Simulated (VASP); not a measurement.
## ZrSe2: single point with PBE

ZrSe2, a slab with vacuum:

```xyz
3
Lattice="3.8113 0.0000 0.0000 -1.9056 3.3007 0.0000 0.0000 0.0000 30.8140" Properties=species:S:1:pos:R:3 pbc="T T T"
Zr    0.0000    0.0000    9.0000
Se    0.0000    2.2005   10.5600
Se    1.9056    1.1002    7.4400
```

The cell was built by a generator and needn't be a form met in nature.

* Program: VASP 6.6.1
* Task: single point
* Functional: PBE
* Potentials or basis: VASP PAW PBE potentials, release 64 (Zr_sv, Se)
* Cutoff: 520 eV
* k mesh: 12 × 12 × 1
* Occupations: gaussian, width 0.01 eV
* Spin: no spin polarisation

| Property | Result |
| --- | --- |
| Largest force | 0.178 eV/Å |
| Band gap on the k mesh | 0.58 eV, indirect (least direct gap 1.14 eV) |
| Ionisation potential of the upper face | 5.67 eV |

Forces on the atoms (eV/Å):
```
Zr   0.000  0.000  0.000
Se   0.000  0.000  0.178
Se   0.000  0.000 -0.178
```

Levels at points of the mesh, in eV from the valence-band top:
```tsv
k point	band 10	band 11	band 12	band 13	band 14	band 15
(0.00, 0.00, 0.00)	-1.04	0.00	0.00	1.14	1.14	1.81
(0.50, 0.00, 0.00)	-2.43	-1.42	-1.06	0.58	2.58	2.91
```

Run time: 4.1 min on 1 thread of AMD EPYC 7R13 Processor (Zen 3), on a shared host, peak memory 0.49 GiB.
